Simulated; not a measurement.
Two states of Ba$_{2}$PdO$_{3}$

```yaml
crystal:
  lattice:
    - [7.17507, 0.00000, 0.00000]
    - [-1.13490, -3.86493, 0.00000]
    - [0.00000, 0.00000, 16.18005]
  atoms:
    - { symbol: Ba, position: [0.74403, 0.29398, 0.07372] }
    - { symbol: Ba, position: [0.30283, 0.63216, 0.01585] }
    - { symbol: Pd, position: [0.11675, 0.14491, 0.17733] }
    - { symbol: O, position: [0.09699, 0.53841, 0.16168] }
    - { symbol: O, position: [0.36350, 0.16540, 0.14397] }
    - { symbol: O, position: [0.78860, 0.89992, 0.20631] }
```

Single point with r2SCAN. Cutoff 500 eV, PAW datasets, 3×5×1 Γ-centred k mesh, fermi-dirac filling (width 0.012 eV).

State A: no moments (no spin polarisation). State B: O6 up (collinear spin).

Question: Compare the two self-consistent states.

Answer: State B is lower by 31.7 meV an atom at zero smearing.

```
state  free energy (meV/atom)  largest moment in a small sphere (μB)  net moment (μB/cell)  gap on mesh (eV)  pressure (GPa)  largest force (eV/Å)
    A                    31.7                                   0.00                  0.00              0.12            -0.1                  9.35
    B                     0.0                                   0.50                  1.07             metal             0.0                  9.72
```

Origin: a slab in vacuum, so it need not be a known compound. Caveats: the exchange-correlation potential is rough where the density is thin; the k mesh is coarse if the cell is a metal; atoms or cell far from equilibrium; stress is the mean over slab and vacuum; an odd or shifted mesh can miss the band edges, so this level's true gap may be smaller.

Run times: of two timed runs behind this (inputs of 6 atoms), the shorter took 82 s of wall time and the longer 6.4 min, on one thread (processor not recorded). The program was a development build.
